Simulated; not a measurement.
Method: DFT PBE, scalar-relativistic, plane waves, PAW. Settings: cutoff 420 eV, Γ-centred meshes spaced at most about 0.3 Å⁻¹, and about 0.25 Å⁻¹ or finer for metals (2π included), Gaussian smearing. No spin polarisation.

All energies are static (0 K, no zero-point motion).

**Question.** Order these relaxed structures of Al3B2P by energy, lowest first, with the energy over the lowest of them.
1. Space group P6/mmm (No. 191), hexagonal, a = 6.106 Å, c = 2.598 Å. Al is surrounded by 4 B at 2.19 Å; B has 6 Al at 2.19 Å and 2 B at 2.60 Å; P is surrounded by 2 P at 2.60 Å.
2. Space group P-6m2 (No. 187), hexagonal, a = 4.331 Å, c = 5.370 Å. Al on its first site has 3 Al at 2.50 Å, 6 B at 2.63 Å and 2 P at 2.68 Å; Al on its second site has 3 P at 2.50 Å, 2 Al at 2.68 Å and 6 B at 3.12 Å; B has 1 B at 1.63 Å, 6 Al at 2.63 Å, 3 P at 3.12 Å and 3 Al at 3.12 Å; around P lie 3 Al at 2.50 Å, 2 Al at 2.68 Å and 6 B at 3.12 Å; 1 more site not described.
3. Space group P6/mmm (No. 191), hexagonal, a = 5.403 Å, c = 5.063 Å. Al is surrounded by 2 P at 2.70 Å, 4 Al at 2.70 Å and 4 B at 3.23 Å; B is surrounded by 1 B at 1.54 Å, 1 P at 1.76 Å and 6 Al at 3.23 Å; P has 2 B at 1.76 Å and 6 Al at 2.70 Å.

**Answer.** 1 (0 meV/atom), 2 (402 meV/atom), 3 (450 meV/atom). Counting B or P atoms around Al (for each partner element, those within 1.25 times its shortest distance or 1.15 times the sum of covalent radii, where it is the nearest in units of that sum or under 1.3; the shortest distance is added where it exceeds 1.18 times the sum of covalent radii; a slash parts the counts of unlike sites): cell 1 has Al 4; cell 2 has Al 3/6 from 2.6 Å/8; cell 3 has Al 2 from 2.7 Å. Cell 2 holds B–B pairs (shortest 1.63 Å); cell 3 holds B–B pairs (shortest 1.54 Å) (bonds between like non-metal atoms; other contacts aren't counted). All come from invented guesses. The lowest form computed isn't among them: it has space group P-3m1 (No. 164), 13.0 Å³/atom and lies 188 meV/atom below the best shown. Even the lowest of the cells shown lies +0.48 eV/atom against the elements.

Cells relaxed within their symmetry can be saddle points. Some types were kept out of the candidates beforehand, so the set may lack a known form.
